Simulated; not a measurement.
Method: DFT PBE, scalar-relativistic, plane waves, PAW. All cells share a 420 eV cutoff and Γ-centred k meshes spaced at most about 0.3 Å⁻¹ (about 0.25 or finer for metals, 2π included). No spin polarisation in the final relaxations.

These are static total energies at zero pressure.

Two forms of La2AlN2 were relaxed alike.

A.

```yaml
crystal:
  lattice:
    - [4.06214, 0.00000, 0.00000]
    - [-2.03107, 3.51792, 0.00000]
    - [0.00000, 0.00000, 8.75679]
  atoms:
    - { symbol: La, position: [0.66667, 0.33333, 0.66170] }
    - { symbol: La, position: [0.33333, 0.66667, 0.33830] }
    - { symbol: Al, position: [0.00000, 0.00000, 0.00000] }
    - { symbol: N, position: [0.66667, 0.33333, 0.38366] }
    - { symbol: N, position: [0.33333, 0.66667, 0.61634] }
```

B.

```yaml
crystal:
  lattice:
    - [-2.19712, 2.19712, 5.98340]
    - [2.19712, -2.19712, 5.98340]
    - [2.19712, 2.19712, -5.98340]
  atoms:
    - { symbol: La, position: [0.33096, 0.33096, 0.00000] }
    - { symbol: La, position: [0.66904, 0.66904, 0.00000] }
    - { symbol: Al, position: [0.00000, 0.00000, 0.00000] }
    - { symbol: N, position: [0.75000, 0.25000, 0.50000] }
    - { symbol: N, position: [0.25000, 0.75000, 0.50000] }
```

Question: Which would you expect to be lower, and how large is the difference?

Answer: A is lower, by 22 meV/atom. A has space group P-3m1 (No. 164), 25.0 Å³/atom and no gap on its mesh; B has space group I4/mmm (No. 139), 23.1 Å³/atom and no gap. Counting N atoms around Al and La (those within 1.25 times the shortest such distance or 1.15 times the sum of covalent radii, 1.27 where that leaves under three; the shortest distance is added where it exceeds 1.18 times the sum of covalent radii), A has La 4, Al 6 from 4.1 Å and B has La 4, Al 8 from 3.7 Å. The lower one is the more open, so pressure narrows the difference. In A, La has 4 N at 2.38–2.43 Å, 3 La at 3.68 Å and 3 Al at 3.78 Å; Al has 6 La at 3.78 Å, 6 Al at 4.06 Å and 6 N at 4.10 Å; N is surrounded by 4 La at 2.38–2.43 Å, 3 N at 3.11 Å, 6 N at 4.06 Å and 3 Al at 4.10 Å. In B, around La lie 4 N at 2.40 Å, 4 La at 3.66 Å, 4 Al at 3.71 Å and 1 Al at 3.96 Å; around Al lie 8 La at 3.71 Å, 8 N at 3.71 Å and 2 La at 3.96 Å; around N lie 4 La at 2.40 Å, 4 N at 3.11 Å and 4 Al at 3.71 Å. Both come from invented guesses. A third cell relaxed alike, in I4/mmm, lies 0.47 eV/atom below the lower of the two.

In P-3m1, I4/mmm an odd number of electrons in the primitive cell allows no gap without spin; a larger cell or a magnetic state could open one. A magnetic state wasn't ruled out in cells without spin, among them P-3m1, I4/mmm. Cells relaxed within their symmetry can be saddle points.

Run times: 3 of the runs behind this (PBE cell relaxation; inputs of 5 atoms) took 5 to 6.2 min of wall time each, on one thread of Intel Xeon at 2.5 GHz (Skylake/Cascade Lake). Launch command: `dft run input.yaml --threads 1 --pin off --max-ram 2560MiB --backend cpu --events-out ev --progress --plain --runs-dir out`. The hosts were shared, so the times are rough. The program was a development build.
